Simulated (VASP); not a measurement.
Set up this calculation in VASP 6.6.1, as the native input.

| Property | Result |
| --- | --- |
| Task | relaxation of cell and atoms |
| Functional | PBE |
| Potentials or basis | VASP PAW PBE potentials, release 64 (Mg, Zn, O) |
| Cutoff | 520 eV |
| k mesh | 4 × 4 × 4 |
| Occupations | gaussian, width 0.05 eV |
| Spin | no spin polarisation |
| Further INCAR settings | PREC = Normal; LREAL = Auto; ALGO = Fast; EDIFF = 1e-05; ISYM = 0; IBRION = 2; EDIFFG = -0.03; NSW = 110; ISIF = 3 |

The structure of Mg2ZnO3 lies in POSCAR:

```
Mg2ZnO3
1.0
    4.9368825600     -2.9009164000      0.0518393100
    4.8655157900      2.7773519100     -0.0175784100
    0.0180964400     -0.0634837300      5.3305021100
Mg Zn O
4 2 6
Direct
    0.8460157600      0.4884488500      0.4924097600
    0.5117224600      0.8282921900      0.9969125700
    0.1707397500      0.5066258500      0.0114492700
    0.5084555600      0.1581771800      0.4876188400
    0.1669993800      0.8197438800      0.4976481400
    0.8330954100      0.1660579200      0.9955056300
    0.4916318600      0.8491833500      0.3772106600
    0.1726139600      0.4971277200      0.3867772400
    0.8367779500      0.1672214500      0.3592688300
    0.8555616300      0.4976997100      0.8755829600
    0.4910518600      0.1667796800      0.8843066700
    0.1522030000      0.8513697700      0.8738697700
```

The cell was built by a generator and needn't be a form met in nature.

One way to write it, as run:

INCAR

```
SYSTEM = Mg2ZnO3
PREC = Normal ; ENCUT = 520
EDIFF = 1E-5 ; ISMEAR = 0
SIGMA = 0.05 ; LREAL = Auto
LASPH = .True. ; NELM = 80
ALGO = Fast ; ISIF = 3
LWAVE = .False. ; LCHARG = .False.
GGA = PE ; IBRION = 2
NSW = 110 ; EDIFFG = -0.03
ISYM = 0 ; KPAR = 2
```

KPOINTS

```
regular mesh
0
Gamma
  4 4 4
  0 0 0
```

Potentials or basis: VASP PAW PBE potentials, release 64 (Mg, Zn, O).

Launch:

```bash
$ cat potpaw_PBE.64/Mg/POTCAR potpaw_PBE.64/Zn/POTCAR potpaw_PBE.64/O/POTCAR > POTCAR
$ mpirun -np 2 vasp_std > vasp.out
```

Results of the run:

```yaml
Relaxed_volume: 12.24 Å³/atom
Relaxed_cell: a = 5.706 Å, b = 5.702 Å, c = 5.216 Å, α = 90.00°, β = 90.02°, γ = 59.98°
Space_group_after_relaxing_to_0.05_Å: Cmc2_1 (No. 36)
Energy_gained_by_relaxing: 45.6 meV/atom
Ionic_steps: 13
Pressure_after_relaxing: -0.2 GPa
Largest_force_after_relaxing: 0.027 eV/Å
Band_gap_on_the_k_mesh: 2.49 eV, direct
```

Wall time 13 min on 2 MPI ranks on Intel(R) Xeon(R) Platinum 8375C CPU @ 2.90GHz (Ice Lake), on a shared host, peak memory 0.26 GiB a rank.
